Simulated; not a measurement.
# Kick test of a cell of LiBH4

It was reached by relaxing an invented guess, and it needn't be the stable form of this composition.

All numbers below come from an electronic-structure code, DFT PBE, scalar-relativistic, plane waves, PAW. Settings: cutoff 420 eV, Γ-centred mesh 6×6×4 on the computed 12-atom cell, Gaussian smearing of 0.02 eV; no spin polarisation.

The cell below (12 atoms, space group P6_3mc (No. 186)) is relaxed within its symmetry.

```
CELL_PARAMETERS angstrom
4.92887 0.00000 0.00000
-2.46443 4.26852 0.00000
0.00000 0.00000 7.87863
ATOMIC_POSITIONS crystal
Li 0.33333 0.66667 0.93180
Li 0.66667 0.33333 0.43180
B 0.66667 0.33333 0.05028
B 0.33333 0.66667 0.55028
H 0.93493 0.46746 0.99797
H 0.53254 0.46746 0.99797
H 0.53254 0.06507 0.99797
H 0.33333 0.66667 0.70471
H 0.66667 0.33333 0.20471
H 0.46746 0.93493 0.49797
H 0.46746 0.53254 0.49797
H 0.06507 0.53254 0.49797
```

For the test it was strained at random (σ = 1.5 % a component), the atoms were moved at random (σ = 0.10 Å), and all was relaxed again on a coarse 3×3×2 mesh (in the run’s order of axes) with 0.10 eV smearing, with no symmetry imposed.

Task: Does it come back?

Result: It doesn't return. The energy falls by 79 meV/atom on that mesh, the volume changes by -37.6 %, and the end has space group Cc (No. 9) at a loose tolerance. Relaxed again on a 6×6×4 mesh with 0.02 eV smearing, the new structure lies 80 meV/atom below the first (mesh in the axes of the run's cell; the cell below is made exact in the group named). Space group P1 (No. 1), triclinic, a = 4.165 Å, b = 4.252 Å, c = 6.696 Å, α = 85.6°, β = 80.9°, γ = 60.7°. Li on its first site is surrounded by 8 H at 1.97–2.28 Å, 1 B at 2.32 Å and 2 B at 2.47–2.50 Å; Li on its second site has 8 H at 1.97–2.29 Å, 1 B at 2.33 Å and 2 B at 2.48–2.50 Å; B on its first site has 4 H at 1.22–1.23 Å, 1 Li at 2.32 Å and 2 Li at 2.47–2.50 Å; H on its first site has 1 B at 1.22 Å, 3 H at 2.01–2.03 Å and 2 Li at 2.12–2.19 Å; 8 more sites not described.

```xyz
12
Lattice="4.1653 0.0000 0.0000 2.0807 3.7085 0.0000 1.0639 -0.0033 6.6106" Properties=species:S:1:pos:R:3 pbc="T T T"
Li    4.8962    2.6521    6.1344
Li    2.2801    1.0525    2.8299
B     2.1732    1.2457    0.3364
B     4.7812    2.4604    3.6407
H     1.3766    0.5151    0.9068
H     3.7688    0.6846    5.9941
H     2.6870    2.2603    6.5503
H     5.6869    2.1347    4.4048
H     3.0720    1.5785    1.1057
H     4.2280    1.4386    3.2585
H     3.9899    3.1960    4.2124
H     5.3041    3.0112    2.6788
```

Wall-clock times with 12 atoms in the input, where recorded: PBE single point, 0.71 s; PBE cell relaxation (3 runs), 4.4 to 27 s each. They ran on 4 threads of Arm Neoverse V1. Launch command: `dft run input.yaml --threads 4 --pin off --max-ram 8192MiB --backend cpu --events-out ev --progress --plain --runs-dir out`. Each time covers all that its run computed. The hosts were shared with other jobs. The program was a development build.
